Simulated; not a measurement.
Computed with DFT PBE, scalar-relativistic, plane waves, PAW. All cells share a 420 eV cutoff and Γ-centred k meshes spaced about 0.3 Å⁻¹ or finer (0.25 for metals, 2π included). No spin polarisation in the final relaxations.

Temperature and zero-point effects are left out. All come from trial cells, and lower structures may exist.

Question: These unrelaxed guesses for In₃B₂H₃ are each relaxed within their symmetry. Order them by the energy at which they end, lowest first.
1.

```
In B H
1.0
     4.82602    0.00000    0.00000
    -2.41301    4.17945    0.00000
     0.00000    0.00000    6.45609
In B H
3 2 3
Direct
  0.51795 0.48205 0.00000
  0.51795 0.03589 0.00000
  0.96411 0.48205 0.00000
  0.66667 0.33333 0.17732
  0.66667 0.33333 0.82268
  0.61140 0.38860 0.50000
  0.61140 0.22281 0.50000
  0.77719 0.38860 0.50000
```

2.

```
In B H
1.0
     2.72740   -3.55161    0.00000
     2.72740    3.55161    0.00000
     0.00000    0.00000    7.03248
In B H
3 2 3
Direct
  0.00000 0.00000 0.71170
  0.00000 0.00000 0.28830
  0.50000 0.50000 0.00000
  0.67549 0.32451 0.50000
  0.32451 0.67549 0.50000
  0.00000 0.50000 0.50000
  0.50000 0.00000 0.50000
  0.00000 0.00000 0.50000
```

3.

```
In B H
1.0
     3.45207   -3.51081    0.00000
     3.45207    3.51081    0.00000
     0.00000    0.00000    4.75114
In B H
3 2 3
Direct
  0.71259 0.28741 0.50000
  0.28741 0.71259 0.50000
  0.50000 0.50000 0.00000
  0.27374 0.27374 0.00000
  0.72626 0.72626 0.00000
  0.38197 0.38197 0.50000
  0.61803 0.61803 0.50000
  0.50000 0.50000 0.50000
```

Answer: 2 (ends in Cmmm, 0 meV/atom), 1 (ends in P-6m2, 37 meV/atom), 3 (ends in Cmmm, 208 meV/atom). Even the lowest end lies +0.50 eV/atom against the elements.

With hydrogen, zero-point motion can shift such differences by 10 meV/atom or more. Cells relaxed within their symmetry can be saddle points. Some structure types and database cells were kept out of the candidates from the start, so a known form may be missing.

Time and hardware: 6 of the runs behind this (PBE cell relaxation; inputs of 8 atoms) needed 27 s to 2.3 min of wall time each (median 1.7 min), on one thread of Intel Xeon at 2.7 GHz. Launch command: `dft run input.yaml --threads 1 --pin off --max-ram 2560MiB --backend cpu --events-out ev --progress --plain --runs-dir out`. The hosts were shared, and the program was a development build.
